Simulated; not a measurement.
# Sc started on a Be site and Sc started on a Be site, 4.84 Å apart on the ideal sites in zincblende BeS, 64 atoms, charge 0

All numbers come from an electronic-structure code (PAW, plane waves, no spin–orbit coupling) at the single k point (¼, ¼, ¼) without its symmetry partners. The atoms were relaxed with PBEsol in a fixed cell; other functionals are single points on those atoms unless said otherwise. The valence top and gap of the host come from its small cell on a dense mesh, with the band extrema sought between the mesh points, lined up by the mean potential, PBEsol gap 2.91 eV, r²SCAN gap 3.55 eV.

Relaxed structure:

```yaml
crystal:
  lattice:
    - [9.67599, 0.00000, 0.00000]
    - [0.00000, 9.67599, 0.00000]
    - [0.00000, 0.00000, 9.67599]
  atoms:
    - { symbol: Be, position: [0.99925, 0.99993, 0.99998] }
    - { symbol: Be, position: [0.00062, 0.99979, 0.49956] }
    - { symbol: Be, position: [0.00079, 0.49902, 0.99957] }
    - { symbol: Be, position: [0.49925, 0.00000, 0.00022] }
    - { symbol: Be, position: [0.50047, 0.99947, 0.49966] }
    - { symbol: Be, position: [0.50076, 0.49891, 0.99968] }
    - { symbol: Be, position: [0.24952, 0.24826, 0.99978] }
    - { symbol: Be, position: [0.24862, 0.23761, 0.49964] }
    - { symbol: Be, position: [0.24932, 0.74991, 0.00021] }
    - { symbol: Be, position: [0.24916, 0.76029, 0.49964] }
    - { symbol: Be, position: [0.74963, 0.24842, 0.99970] }
    - { symbol: Be, position: [0.74837, 0.23748, 0.49988] }
    - { symbol: Be, position: [0.74938, 0.75004, 0.00011] }
    - { symbol: Be, position: [0.74920, 0.76038, 0.49992] }
    - { symbol: Be, position: [0.24934, 0.99921, 0.24857] }
    - { symbol: Be, position: [0.24949, 0.99997, 0.75074] }
    - { symbol: Be, position: [0.24705, 0.49871, 0.23863] }
    - { symbol: Be, position: [0.25075, 0.49873, 0.76036] }
    - { symbol: Be, position: [0.74924, 0.99919, 0.24861] }
    - { symbol: Be, position: [0.74947, 0.00012, 0.75073] }
    - { symbol: Be, position: [0.74702, 0.49854, 0.23855] }
    - { symbol: Be, position: [0.75077, 0.49848, 0.76013] }
    - { symbol: Be, position: [0.99931, 0.24213, 0.24311] }
    - { symbol: Be, position: [0.99978, 0.24532, 0.75209] }
    - { symbol: Be, position: [0.99959, 0.75179, 0.24555] }
    - { symbol: Be, position: [0.99944, 0.75669, 0.75753] }
    - { symbol: Be, position: [0.49938, 0.24210, 0.24304] }
    - { symbol: Be, position: [0.49966, 0.24524, 0.75229] }
    - { symbol: Be, position: [0.49978, 0.75167, 0.24552] }
    - { symbol: Be, position: [0.49961, 0.75666, 0.75773] }
    - { symbol: Sc, position: [0.00917, 0.50537, 0.50095] }
    - { symbol: Sc, position: [0.50933, 0.50505, 0.50094] }
    - { symbol: S, position: [0.12591, 0.12177, 0.12196] }
    - { symbol: S, position: [0.12267, 0.12140, 0.62614] }
    - { symbol: S, position: [0.12244, 0.62534, 0.12163] }
    - { symbol: S, position: [0.14595, 0.64684, 0.64791] }
    - { symbol: S, position: [0.62600, 0.12184, 0.12198] }
    - { symbol: S, position: [0.62258, 0.12130, 0.62615] }
    - { symbol: S, position: [0.62248, 0.62536, 0.12158] }
    - { symbol: S, position: [0.64586, 0.64683, 0.64794] }
    - { symbol: S, position: [0.37774, 0.37404, 0.12206] }
    - { symbol: S, position: [0.35936, 0.36040, 0.63694] }
    - { symbol: S, position: [0.37487, 0.87672, 0.12302] }
    - { symbol: S, position: [0.37817, 0.87841, 0.62571] }
    - { symbol: S, position: [0.87782, 0.37404, 0.12202] }
    - { symbol: S, position: [0.85928, 0.36036, 0.63675] }
    - { symbol: S, position: [0.87483, 0.87668, 0.12305] }
    - { symbol: S, position: [0.87819, 0.87852, 0.62574] }
    - { symbol: S, position: [0.37769, 0.12122, 0.37423] }
    - { symbol: S, position: [0.37481, 0.12319, 0.87708] }
    - { symbol: S, position: [0.35652, 0.63888, 0.35976] }
    - { symbol: S, position: [0.37818, 0.62506, 0.87894] }
    - { symbol: S, position: [0.87769, 0.12123, 0.37416] }
    - { symbol: S, position: [0.87485, 0.12330, 0.87707] }
    - { symbol: S, position: [0.85627, 0.63898, 0.35957] }
    - { symbol: S, position: [0.87817, 0.62506, 0.87884] }
    - { symbol: S, position: [0.14183, 0.35510, 0.35713] }
    - { symbol: S, position: [0.12293, 0.37337, 0.87744] }
    - { symbol: S, position: [0.12217, 0.87749, 0.37383] }
    - { symbol: S, position: [0.12579, 0.87867, 0.87908] }
    - { symbol: S, position: [0.64192, 0.35491, 0.35694] }
    - { symbol: S, position: [0.62292, 0.37342, 0.87745] }
    - { symbol: S, position: [0.62223, 0.87740, 0.37387] }
    - { symbol: S, position: [0.62572, 0.87871, 0.87911] }
```

Chemical potentials μ are those of reference phases of the elements at zero temperature by the same functional (the usual solids, diamond for C, grey Sn, and the molecules H2, N2, O2, F2, Cl2, Br2 and S8).

```csv
functional,E(defect) − E(host) − Σ nμ + q·E_VBM (eV),monopole (eV),alignment (eV),formation energy at E_F = VBM (eV),moment (μB),"wall time, shared host"
PBEsol,2.47,0.00,0.00,2.47,2.0,8.7 s on NVIDIA GB200 (relaxation)
```

Estimate the formation energy and moment that r²SCAN gives on these atoms.

2.99 eV at E_F = VBM, moment 2.0 μB.

r²SCAN one-electron levels near the gap (the ten most localised at most), from the host's valence top:

```csv
level (eV),spin,filling,atoms sharing it,element of the atom with most weight
-0.06,up,1.00,46.0,spread
-0.05,down,1.00,45.4,spread
-0.04,up,1.00,44.6,spread
-0.02,down,1.00,44.3,spread
3.47,up,1.00,7.0,Sc
3.56,up,1.00,7.2,Sc
3.83,up,0.00,15.5,Sc
```

The charge may sit partly in a band of the host, at the cell's one k point and not at the band edge; then the formation energy is too high and the charge correction doesn't apply as it stands.

All elements are taken at their own reference at once; growth conditions shift these energies, within the limits that competing phases set.

One k point and a cell of this size can leave errors of several tenths of an eV in such numbers.
